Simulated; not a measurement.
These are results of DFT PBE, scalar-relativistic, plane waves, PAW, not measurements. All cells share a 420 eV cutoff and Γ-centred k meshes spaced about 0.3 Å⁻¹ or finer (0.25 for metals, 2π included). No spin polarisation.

Relaxed structures of Be2S, with energies over the first row. Coordination counts S atoms around Be (those within 1.25 times the shortest such distance or 1.15 times the sum of covalent radii; the shortest distance is added where it is long for a bond; a slash parts the counts of unlike sites).

```tsv
#	form	sites	V (Å³/atom)	coordination	ΔE (meV/atom)
1	Pnma	Be 4c, 4c; S 4c	15.1	Be 2	0
2	Pc	Be 2a, 2a; S 2a	13.4	Be 1/3	255
3	I-42d	Be 8d; S 4b	12.6	Be 2	273
4	P4bm	Be 4c; S 2a	19.3	Be 2	314
5	P-6m2	Be 2h; S 1a	13.6	Be 3	347
```

A further structure, relaxed alike:

```cif
data_structure
_symmetry_space_group_name_H-M 'C2/m'
_symmetry_Int_Tables_number 12
_cell_length_a 5.5276
_cell_length_b 3.9074
_cell_length_c 8.3916
_cell_angle_alpha 90.000
_cell_angle_beta 91.974
_cell_angle_gamma 90.000
_cell_volume 181.14
loop_
_atom_site_label
_atom_site_type_symbol
_atom_site_symmetry_multiplicity
_atom_site_Wyckoff_symbol
_atom_site_fract_x
_atom_site_fract_y
_atom_site_fract_z
_atom_site_occupancy
Be1 Be 4 i 0.11585 0.00000 0.20963 1
Be2 Be 4 e 0.25000 0.25000 0.00000 1
S1 S 4 i 0.76031 0.00000 0.26588 1
```

Q: Where does it fall in the ranking, and at what energy?

A: It falls between rows 1 and 2, 203 meV/atom above row 1, with space group C2/m (No. 12) and 15.1 Å³/atom. Counting S atoms around Be, this cell has Be 2 from 2.4 Å/3 and row 1 has Be 2. Around Be on a site of symmetry m lie 3 S at 2.04–2.16 Å and 2 Be at 2.17 Å; around Be on a site of symmetry -1 lie 2 Be at 1.95 Å, 2 Be at 2.17 Å and 2 S at 2.43 Å; around S lie 3 Be at 2.04–2.16 Å and 2 Be at 2.43 Å.

For metals, differences of a few meV/atom aren't resolved. No dispersion correction is applied, so the spacing and binding between layers, chains or molecules are poorly described (Pnma, C2/m, P4bm), and this can change margins and order among such cells. Row 1 has imaginary phonons (to 39i cm⁻¹ on its k mesh, which matters in a metal), so it may be a saddle point. A kick in its own cell came back all the same. Other cells relaxed within their symmetry can be saddle points.

Wall time of the runs, where recorded: PBE cell relaxation (6 runs, 3 to 12 atoms), 17 s to 4 min each on one thread; PBE phonon run, 9.7 min on 3 threads. They ran on Intel Xeon at 2.7 GHz. Launch command of the longest: `dft run input.yaml --threads 3 --pin off --max-ram 7680MiB --backend cpu --events-out ev --progress --plain --runs-dir out`. The times give a sense of scale, and aren't a controlled comparison. The hosts were shared, so the times are rough. The program was a development build.
